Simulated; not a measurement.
# LiCrS$_{2}$, a known structure type with other elements, at an estimated volume

```xyz
4
Lattice="1.7322 3.0002 0.0000 -1.7322 3.0002 0.0000 0.0000 0.0000 6.1975" Properties=species:S:1:pos:R:3 pbc="T T T"
Cr    0.0000    0.0000    0.0000
S     0.0000    2.0002    1.4750
S     0.0000    4.0003    4.7225
Li    0.0000    0.0000    3.0988
```

Level: PBE, spin-orbit coupling; 420 eV; 6×6×3 Γ-centred mesh; fermi-dirac occupations (width 0.1 eV); the program, fixed geometry.

Magnetic state (reached from a saved solution, and it need not be the lowest): Cr1 along (0.50, 0.87, 0.00).

**Moments.** Cr1 2.98 μB of spin moment in Bader basins; net size 3.00 μB a cell.
**Forces.** The largest is on S2 (and as large on other atoms): 1.18 eV/Å, components (0.00, 0.00, -1.18). It makes 54° with the line to a nearest neighbour, Cr1 at 2.49 Å.
**Electronic structure.** The gap is 0.82 eV, indirect (the least direct gap found is 1.06 eV).
**Stress.** The pressure is -3.6 GPa (compression positive), so with the atoms held at these fractions the cell would first shrink; the forces are large, so a full relaxation may end otherwise. The principal stresses -8.4, -1.2, -1.2 GPa differ, so its shape would change too.

Origin: a known structure type with other elements, at an estimated volume, so it need not be a known compound. Caveats: the SCF threshold is loose for a stress.

Cost: the run behind this (4 atoms in its input) needed 35 s on 2 threads (processor not recorded). The program was a development build.
